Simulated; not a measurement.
Level of theory: DFT PBE, scalar-relativistic, plane waves, PAW. All cells share a 420 eV cutoff and Γ-centred k meshes spaced at most about 0.3 Å⁻¹ (about 0.25 or finer for metals, 2π included). No spin polarisation.

Each guess is relaxed in cell and atoms at zero pressure, on a coarse mesh first where it starts far from rest and then on a converged one. The steps can't lower the symmetry of the start, but it can rise. Energies are static (0 K, no zero-point motion).

Two unrelaxed guesses for YCu2Sb3:

A.

```
CELL_PARAMETERS angstrom
3.49711 2.01906 5.14379
-3.49711 2.01906 5.14379
0.00000 -4.03812 5.14379
ATOMIC_POSITIONS crystal
Y 0.00000 0.00000 0.00000
Cu 0.66722 0.66722 0.66722
Cu 0.33278 0.33278 0.33278
Sb 0.50000 0.50000 0.00000
Sb 0.00000 0.50000 0.50000
Sb 0.50000 0.00000 0.50000
```

B.

```
CELL_PARAMETERS angstrom
6.24161 0.00000 0.00000
-3.12081 5.40539 0.00000
0.00000 0.00000 3.61776
ATOMIC_POSITIONS crystal
Y 0.00000 0.00000 0.00000
Cu 0.33333 0.66667 0.00000
Cu 0.66667 0.33333 0.00000
Sb 0.50000 0.00000 0.50000
Sb 0.50000 0.50000 0.50000
Sb 0.00000 0.50000 0.50000
```

Problem. Do they relax into the same structure? If not, which is lower?

Solution. No. B ends lower, by 135 meV/atom. A: R-3m at 36.3 Å³/atom → R-3m at 27.3 Å³/atom; B: P6/mmm at 20.3 Å³/atom → P6/mmm at 23.7 Å³/atom. Counting Sb atoms around Cu and Y (those within 1.25 times the shortest such distance or 1.15 times the sum of covalent radii, 1.27 where that leaves under three; a plus sign parts nearer from farther groups), the end of A has Y 6+6, Cu 3 and the end of B has Y 12, Cu 6. End of A. Conventional cell: a = 8.621 Å, c = 7.631 Å. Y has 2 Cu at 2.65 Å, 6 Sb at 3.56 Å and 6 Sb at 4.31 Å; Cu is surrounded by 1 Cu at 2.34 Å, 3 Sb at 2.49 Å and 1 Y at 2.65 Å; Sb is surrounded by 2 Cu at 2.49 Å, 2 Cu at 3.49 Å, 2 Y at 3.56 Å and 4 Sb at 3.56 Å. End of B. Conventional cell: a = 6.412 Å, c = 3.994 Å. Y has 6 Cu at 3.70 Å, 12 Sb at 3.78 Å and 2 Y at 3.99 Å; around Cu lie 6 Sb at 2.72 Å, 3 Y at 3.70 Å and 3 Cu at 3.70 Å; Sb is surrounded by 4 Cu at 2.72 Å, 4 Sb at 3.21 Å and 4 Y at 3.78 Å.

Ends held by symmetry can be saddle points. Spin–orbit coupling, which can matter for Sb, is left out.
